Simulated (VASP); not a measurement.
Crystal: NdN.

```
CELL_PARAMETERS angstrom
3.38628 0.00000 0.00000
-1.69314 2.93260 0.00000
0.00000 0.00000 3.30484
ATOMIC_POSITIONS crystal
Nd 0.00000 0.00000 0.00000
N 0.66667 0.33333 0.50000
```

The cell comes from a database or a generator and needn't be the stable form of this composition.

Base run:

* Program: VASP 6.6.1
* Functional: PBEsol
* Potentials or basis: VASP PAW PBE potentials, release 64 (Nd, N)
* Cutoff: 520 eV
* k mesh: 6 × 6 × 6
* Occupations: gaussian, width 0.05 eV
* Spin: collinear spin, zero start
* Starting moments: [0.0, 0.0] μB
* Hubbard terms: Nd f U = 6 eV

Its results: band gap on the k mesh none (metal or under the smearing width); pressure -3.3 GPa; net moment 3.01 μB per cell; site moments Nd +2.87; N -0.08 μB.

**Question.** The run is repeated on the same cell with these changes: hubbard terms from Nd f U = 6 eV to Nd f U = 5 eV; further incar settings from ALGO = Normal; EDIFF = 1e-06; NBANDS = 20 to ALGO = Normal; EDIFF = 1e-06. What comes out?

**Answer.** Band gap on the k mesh none (metal or under the smearing width); pressure -5.1 GPa; net moment -3.01 μB per cell; site moments Nd -2.88; N +0.10 μB.

Caveats: the magnetic or orbital state may not be the lowest; the PAW data sets were made with another functional, which shifts forces and pressure a little; spin-orbit coupling is left out, which moves the levels of the heavy elements.

Of two timed runs behind this (PBEsol+U single point; inputs of 2 atoms), the shorter needed 2.9 min of wall time and the longer 4.9 min, on one MPI rank of AMD EPYC 7R43 (Zen 3). Launch command: `mpirun -np 1 vasp_std > vasp.out`. The hosts were shared with other jobs.
